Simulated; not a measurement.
# SnO2 (Pmmm): a series of runs

The runs below take SnO2 through single point, relaxation of cell and atoms, with PBE.

Everything below comes from runs of the program. Logs are shortened: lines on timing, memory, paths and dates and some standing lists are left out, and cuts for length are marked.

## Step 1: The crystal as given

It takes space group Pmmm (No. 47, orthorhombic). Conventional cell: a = 3.023 Å, b = 4.965 Å, c = 5.977 Å, α = 90.00°, β = 90.00°, γ = 90.00°. Sn (site symmetry mmm) has 4 O at 2.02 Å as nearest neighbours. O (site symmetry mm2) has 2 Sn at 2.02 Å as nearest neighbours.

The cell was built by a generator and needn't be a form met in nature.

## Step 2: Single point, PBE (strained by +1 %)

Input file input.yaml:

```yaml
crystal:
  lattice:
    - [3.02327, 0.01511635, 0.0]
    - [0.0248234, 4.96468, 0.0]
    - [0.0, 0.0, 5.97696]
  atoms:
    - { symbol: Sn, position: [0.5, 0.5, 0.0] }
    - { symbol: O, position: [0.0, 0.5, 0.77572] }
    - { symbol: O, position: [0.0, 0.5, 0.22428] }
hamiltonian:
  xc: pbe
  pseudopotentials: { kind: paw }
kpoints:
  mp_grid: { grid: [9, 6, 5] }
scf:
  occupations: { method: fermi_dirac, width: 0.05 }
output:
  forces: true
  stress: true
  eigenvalues: true
```

Potentials or basis: built-in PAW.

The run is started by

```console
> dft run input.yaml --threads 2 --pin off --max-ram 5632MiB --backend cpu --events-out ev --progress --plain --runs-dir out
```

Standard output:

```text
Warning: RAYON_NUM_THREADS=2 ignored (pool sized by the plan → 2); use --threads N
Engine: dft, aarch64-unknown-linux-gnu
Pseudopotentials: kind: paw
Pseudopotential: Sn, paw, valence charge 14, recommended cutoff 420 eV (normal), Sn.paw
Pseudopotential: O, paw, valence charge 6, recommended cutoff 420 eV (normal), O.paw
Functional definition: PBE
  parameter kappa = 0.804
  parameter beta = 0.06672455060314922
  exchange = pbe_x(kappa = kappa, mu = beta*pi^2/3)
  correlation = pbe_c(beta = beta)
Crystal: 3 atoms, lattice volume = 89.709 Å³
Basis set: ecut = 420 eV, 1721 PW (Γ), exchange–correlation on 48×72×80 points (8 copies of the dense FFT grid, shifted against one another)
Bands: 17, of which v1, the nominal top of the filled ones, is band 13 counted from 1 (12 counted from 0)
Symmetry: 4 space group operations
Space group: P2/m (ITA 10), of the structure as read, at distance tolerance 4.5e-5 Å
k-points: 84 of 270
Non-local potential: Sn, projectors of the file, l = 0: 2, l = 1: 2, l = 2: 2, l = 3: 2
Non-local potential: O, projectors of the file, l = 0: 2, l = 1: 2, l = 2: 1
PAW form: soft (Blöchl's): semilocal exchange-correlation on the pseudo side does not see the compensation charge
PAW one-centre angular grid: Sn, 590 points (default); XC on 64 Gauss nodes
PAW one-centre angular grid: O, 110 points (default); XC on 64 Gauss nodes
Initial density: superposition of atomic densities (neutral atoms: chi_scale 0, normalization atom), corrected by the library's trained network
Initial wavefunctions: pseudopotential atomic-orbital guess
Functional: x = pbe(κ = 0.804, μ = 0.2195149727645171), c = pbe(β = 0.06672455060314922)
SCF iter   1: F=—  HF=-7156.495399 eV  |F-HF|=—  |Δ(HF+E_count)|=         —  Δρ=4.19e-3  dr2=1.01e-2  ethr=1.77e-3  ⟨swp⟩=6.1  Hψ=8249  notcnv=0
preconditioner: auto → none  [insulator: Δε(μ)=1.296 eV  Ē_g=17.207 eV  σ=0.050 eV  W_gap=1.00  n_scr=12 (ndim 8)  ℏωp=20.0 eV  f_vac=0.451  D(μ)=0.00/eV (n_scr^D=0)  ε∞_Penn≈2.3]
SCF iter   2: F=—  HF=-7156.498614 eV  |F-HF|=—  |Δ(HF+E_count)|=   3.21e-3  Δρ=2.44e-3  dr2=3.50e-3  ethr=3.89e-5  ⟨swp⟩=2.5  Hψ=3208  notcnv=0
SCF iter   3: F=—  HF=-7156.499041 eV  |F-HF|=—  |Δ(HF+E_count)|=   4.27e-4  Δρ=1.23e-3  dr2=1.07e-3  ethr=1.35e-5  ⟨swp⟩=2.1  Hψ=2344  notcnv=0
SCF iter   4: F=—  HF=-7156.499102 eV  |F-HF|=—  |Δ(HF+E_count)|=   6.09e-5  Δρ=3.04e-4  dr2=5.29e-5  ethr=4.10e-6  ⟨swp⟩=2.0  Hψ=2111  notcnv=0
SCF iter   5: F=—  HF=-7156.499032 eV  |F-HF|=—  |Δ(HF+E_count)|=   7.00e-5  Δρ=5.27e-5  dr2=1.38e-6  ethr=2.03e-7  ⟨swp⟩=2.0  Hψ=2104  notcnv=0
SCF iter   6: F=-7156.499035 eV  HF=-7156.499035 eV  |F-HF|=1.30e-8  |Δ(HF+E_count)|=   2.32e-6  Δρ=6.05e-6  dr2=3.03e-8  ethr=3.85e-10  ⟨swp⟩=5.6  Hψ=7980  notcnv=0
SCF 1 converged in 6 iterations: F = -7156.499035 eV  dr2 = 3.03e-8
SCF converged after 6 iterations
Free energy (F): -7156.499035 eV
Harris-Foulkes:  -7156.499035 eV  (|F-HF|=1.30e-8)
Internal energy: -7156.499035 eV  (E = F + TS)
E sigma→0 (E₀):  -7156.499035 eV
Entropy (-TS):   -0.000000 eV (-0.000 meV/atom)
Fermi energy:    0.720810 eV
--- Per-component energies (eV) ---
  E_band       = -301.294011
  E_kinetic    = 533.356751
  E_local      = -3371.625223  (includes V_loc(G=0)·N_el)
  E_nonlocal   = 65.930480
  E_hartree    = 1593.633691
  E_xc         = -526.303650
  E_vxc        = -279.710643  (∫ρ·V_xc dr)
  E_paw        = -4458.583886  (= ΣΔE_a)
  E_vpaw       = -436.515669  (= ΣTr[D̂ρ^β])
  E_aug_tail   = 0.004701  (compensation charges beyond the density's cutoff)
  E_ewald      = -992.911899
  E_smearing   = -0.000000  (= −TS)
  E_closure    = 0.000000  (closes the sum)
  Σ components = -7156.499035   (vs F -7156.499035, Δ=0.00e0)
--- Forces (eV/Å), atoms counted from 1 ---
  atom   1  Sn     0.00000000     0.00000000     0.00000000
  atom   2  O      0.00000000     0.00000000     0.00069332
  atom   3  O      0.00000000     0.00000000    -0.00069332
  max |Σ_I F_I| component: 0.00e0 eV/Å
--- Stress (GPa, compression-positive) ---
        0.460271       0.008234       0.000000
        0.008234       0.512887       0.000000
        0.000000       0.000000       0.439521
  P = ⅓ Tr σ = 0.4709 GPa (4.709 kbar)
--- Band table (eV; the first three rows and the last of 84) ---
  k-point 0: bands = ["-21.3082", "-20.5600", "-20.4867", "-20.4027", "-20.3957", "-17.1216", "-16.5813", "-4.8912", "-2.7762", "-2.2804", "-0.9637", "-0.7806", "-0.5476", "1.3146", "4.7091", "6.3977", "6.8054"]
  k-point 1: bands = ["-21.3077", "-20.5601", "-20.4867", "-20.4026", "-20.3958", "-17.1131", "-16.5938", "-4.8270", "-2.7604", "-2.2739", "-0.9919", "-0.9681", "-0.5575", "1.4769", "4.7210", "5.9484", "6.9631"]
  k-point 2: bands = ["-21.3069", "-20.5601", "-20.4867", "-20.4026", "-20.3958", "-17.0985", "-16.6148", "-4.7153", "-2.7340", "-2.2633", "-1.2467", "-1.0384", "-0.5732", "1.7175", "4.7399", "5.4614", "7.1196"]
  k-point 83: bands = ["-21.3096", "-20.7301", "-20.6353", "-20.5335", "-20.1189", "-16.9633", "-14.7755", "-6.6426", "-3.9986", "-3.1550", "-1.2225", "-0.8544", "-0.3638", "3.4185", "4.0783", "7.1826", "9.1784"]
```

It took 3.3 s on 2 threads of Arm Neoverse V1, shared host; peak memory 0.4 GiB.

Results:

| Quantity | Value |
| --- | --- |
| Free energy | -7156.4990 eV |
| Pressure | 0.5 GPa |
| Band gap on the k mesh | 1.31 eV, indirect (least direct gap 1.86 eV) |

Caveat: odd divisions of the mesh miss points on the zone boundary, where band edges often lie, so the gap on the mesh can be too wide; the pressure holds a Pulay correction of +0.3 GPa for the finite cutoff; spin-orbit coupling is left out, which moves the levels of the heavy elements.

## Step 3: Single point, PBE (strained by +2 %)

Changes to input.yaml since step 2:

```diff
@@ -2,4 +2,4 @@
   lattice:
-    - [3.02327, 0.01511635, 0.0]
-    - [0.0248234, 4.96468, 0.0]
+    - [3.02327, 0.0302327, 0.0]
+    - [0.0496468, 4.96468, 0.0]
     - [0.0, 0.0, 5.97696]
@@ -20 +20,5 @@
   eigenvalues: true
+  write_density: true
+  write_potential: true
+  elf: true
+  volumetric_format: npy
```

Potentials or basis: built-in PAW.

The run is started by

```console
> dft run input.yaml --threads 2 --pin off --max-ram 5632MiB --backend cpu --events-out ev --progress --plain --runs-dir out
```

Run time: 4.4 s. Hardware: 2 threads of Arm Neoverse V1, shared host; peak memory 0.4 GiB.

The run converged. Its results:

```
Free energy            : -7156.4991 eV
Pressure               : 0.5 GPa
Band gap on the k mesh : 1.31 eV, indirect (least direct gap 1.86 eV)
```

Levels at points of the mesh, in eV from the valence-band top:
| k point | band 10 | band 11 | band 12 | band 13 | band 14 | band 15 | band 16 | band 17 |
| --- | --- | --- | --- | --- | --- | --- | --- | --- |
| (0.00, 0.00, 0.00) | -2.28 | -0.97 | -0.78 | -0.55 | 1.31 | 4.71 | 6.39 | 6.80 |
| (0.00, -0.50, 0.00) | -2.28 | -1.06 | -0.78 | -0.55 | 2.08 | 3.25 | 7.37 | 7.74 |

Caveat: odd divisions of the mesh miss points on the zone boundary, where band edges often lie, so the gap on the mesh can be too wide; the pressure holds a Pulay correction of +0.3 GPa for the finite cutoff; spin-orbit coupling is left out, which moves the levels of the heavy elements. A k mesh can miss the band edges.

## Step 4: Relaxation of cell and atoms, PBE, target pressure 20 GPa, at which the enthalpy is minimised

Changes to input.yaml since step 3:

```diff
@@ -2,4 +2,4 @@
   lattice:
-    - [3.02327, 0.0302327, 0.0]
-    - [0.0496468, 4.96468, 0.0]
+    - [3.02327, 0.0, 0.0]
+    - [0.0, 4.96468, 0.0]
     - [0.0, 0.0, 5.97696]
@@ -20,5 +20,5 @@
   eigenvalues: true
-  write_density: true
-  write_potential: true
-  elf: true
-  volumetric_format: npy
+relax:
+  f_tol: 0.01
+  max_steps: 40
+  cell: { stress_tol: 0.05, p_target: 20.0 }
```

The run is started by

```console
> dft run input.yaml --threads 2 --pin off --max-ram 5632MiB --backend cpu --events-out ev --progress --plain --runs-dir out
```

It took 43 s on 2 threads of Arm Neoverse V1, shared host; peak memory 0.4 GiB.

The run converged. Its results:

| Property | Result |
| --- | --- |
| Free energy | -7155.2559 eV |
| Relaxed volume | 14.24 Å³/atom |
| Relaxed cell | a = 2.970 Å, b = 2.966 Å, c = 4.851 Å, α = 90.00°, β = 90.00°, γ = 90.00° |
| Space group after relaxing (to 0.05 Å) | Pmmm (No. 47) |
| Energy change on relaxing (the enthalpy is what falls) | +414.4 meV/atom |
| Ionic steps | 16 |
| Pressure after relaxing | 20.0 GPa |
| Band gap on the k mesh | none (metal or under the smearing width) |

The path:
```csv
step,energy change (eV),largest force (eV/Å),volume (Å³)
1,0.0000,0.0005,89.71
2,0.1115,0.3674,79.03
3,0.2535,0.7442,71.06
4,0.3514,0.6667,64.78
5,0.4442,0.4329,59.59
6,0.5450,0.2477,55.19
7,0.6609,0.1212,51.31
8,0.8078,0.0966,47.73
9,1.0727,0.0800,44.09
10,1.2039,0.0418,42.94
11,1.1941,0.0035,43.00
12,1.1964,0.0057,42.98
13,1.2129,0.0097,42.98
14,1.2497,0.0039,42.67
15,1.2420,0.0003,42.73
16,1.2431,0.0003,42.73
```

Final structure:
```xyz
3
Lattice="2.9698 0.0000 0.0000 0.0000 2.9660 0.0000 0.0000 0.0000 4.8514" Properties=species:S:1:pos:R:3 pbc="T T T"
Sn    1.4849    1.4830    0.0000
O     0.0000    1.4830    3.5320
O     0.0000    1.4830    1.3194
```

Levels at points of the mesh, in eV from the Fermi level:
```
            k point  band 11  band 12  band 13  band 14  band 15  band 16
 (0.00, 0.00, 0.00)    -1.38    -0.86    -0.61    -0.59     5.29     9.80
(0.00, -0.50, 0.00)    -2.56    -1.23    -0.46     1.02     3.38     9.25
```

Caveat: the volume moved by over 15 %; the plane-wave basis is chosen anew once the cell has moved, so the energies of steps on either side of that aren't comparable; the pressure holds a Pulay correction of +0.7 GPa for the finite cutoff.

## Step 5: Relaxation of cell and atoms, PBE, target pressure 30 GPa, at which the enthalpy is minimised

Changes to input.yaml since step 4:

```diff
@@ -20,2 +20,6 @@
   eigenvalues: true
+  write_density: true
+  write_potential: true
+  elf: true
+  volumetric_format: npy
 relax:
@@ -23,2 +27,2 @@
   max_steps: 40
-  cell: { stress_tol: 0.05, p_target: 20.0 }
+  cell: { stress_tol: 0.05, p_target: 30.0 }
```

The run is started by

```console
> dft run input.yaml --threads 2 --pin off --max-ram 5632MiB --backend cpu --events-out ev --progress --plain --runs-dir out
```

It took 47 s on 2 threads of Arm Neoverse V1, shared host; peak memory 0.41 GiB.

The run converged. Its results:

```
Free energy                                            : -7154.7419 eV
Relaxed volume                                         : 13.12 Å³/atom
Relaxed cell                                           : a = 2.964 Å, b = 2.835 Å, c = 4.685 Å, α = 90.00°, β = 90.00°, γ = 90.00°
Space group after relaxing (to 0.05 Å)                 : Pmmm (No. 47)
Energy change on relaxing (the enthalpy is what falls) : +585.7 meV/atom
Ionic steps                                            : 17
Pressure after relaxing                                : 30.0 GPa
Band gap on the k mesh                                 : none (metal or under the smearing width)
```

Step by step:
| step | energy change (eV) | largest force (eV/Å) | volume (Å³) |
| --- | --- | --- | --- |
| 1 | 0.0000 | 0.0005 | 89.71 |
| 2 | 0.1360 | 0.6270 | 78.75 |
| 3 | 0.3569 | 1.1645 | 70.18 |
| 4 | 0.5091 | 1.1278 | 63.56 |
| 5 | 0.6281 | 0.8033 | 58.18 |
| 6 | 0.7567 | 0.5013 | 53.62 |
| 7 | 0.8955 | 0.2743 | 49.67 |
| 8 | 1.0487 | 0.1952 | 46.09 |
| 9 | 1.3044 | 0.1337 | 42.58 |
| 10 | 1.7604 | 0.0122 | 39.37 |
| 11 | 1.6332 | 0.2092 | 39.97 |
| 12 | 1.7071 | 0.0467 | 39.55 |
| 13 | 1.7074 | 0.0376 | 39.55 |
| 14 | 1.7138 | 0.0001 | 39.51 |
| 15 | 1.7311 | 0.0049 | 39.51 |
| 16 | 1.7564 | 0.0010 | 39.37 |
| 17 | 1.7571 | 0.0011 | 39.37 |

Final structure:
```
CELL_PARAMETERS angstrom
2.96447 0.00000 0.00000
0.00000 2.83477 0.00000
0.00000 0.00000 4.68492
ATOMIC_POSITIONS crystal
Sn 0.50000 0.50000 0.00000
O 0.00000 0.50000 0.72085
O 0.00000 0.50000 0.27915
```

Levels at points of the mesh, in eV from the Fermi level:
| k point | band 9 | band 10 | band 11 | band 12 | band 13 | band 14 | band 15 | band 16 | band 17 |
| --- | --- | --- | --- | --- | --- | --- | --- | --- | --- |
| (0.00, 0.00, 0.00) | -4.09 | -2.22 | -1.51 | -0.78 | -0.74 | -0.36 | 5.20 | 9.69 | 10.39 |
| (0.00, -0.50, 0.00) | -6.40 | -3.67 | -2.78 | -1.31 | -0.17 | 0.73 | 3.73 | 9.62 | 10.23 |

Caveat: the volume moved by over 15 %; the plane-wave basis is chosen anew once the cell has moved, so the energies of steps on either side of that aren't comparable; the pressure holds a Pulay correction of +0.7 GPa for the finite cutoff.

## Step 6: The runs side by side

| task | cell | target pressure (GPa) | gap on the mesh (eV) | pressure (GPa) |
| --- | --- | --- | --- | --- |
| single point | strained by +1 % | - | 1.31 | 0.5 |
| single point | strained by +2 % | - | 1.31 | 0.5 |
| relaxation of cell and atoms | relaxed to 20 GPa | 20 | none | 20.0 |
| relaxation of cell and atoms | relaxed to 30 GPa | 30 | none | 30.0 |

Alike in all rows: level PBE; potentials or basis built-in PAW; no spin polarisation; k mesh 9 × 6 × 5; cutoff (eV) 420; smearing fermi-dirac 0.05 eV.

Caveats: odd divisions of the mesh miss points on the zone boundary, where band edges often lie, so the gap on the mesh can be too wide (some runs); spin-orbit coupling is left out, which moves the levels of the heavy elements (some runs); the volume moved by over 15 % (some runs); the plane-wave basis is chosen anew once the cell has moved, so the energies of steps on either side of that aren't comparable (some runs).

Absolute energies hang on the potentials; compare differences alone.
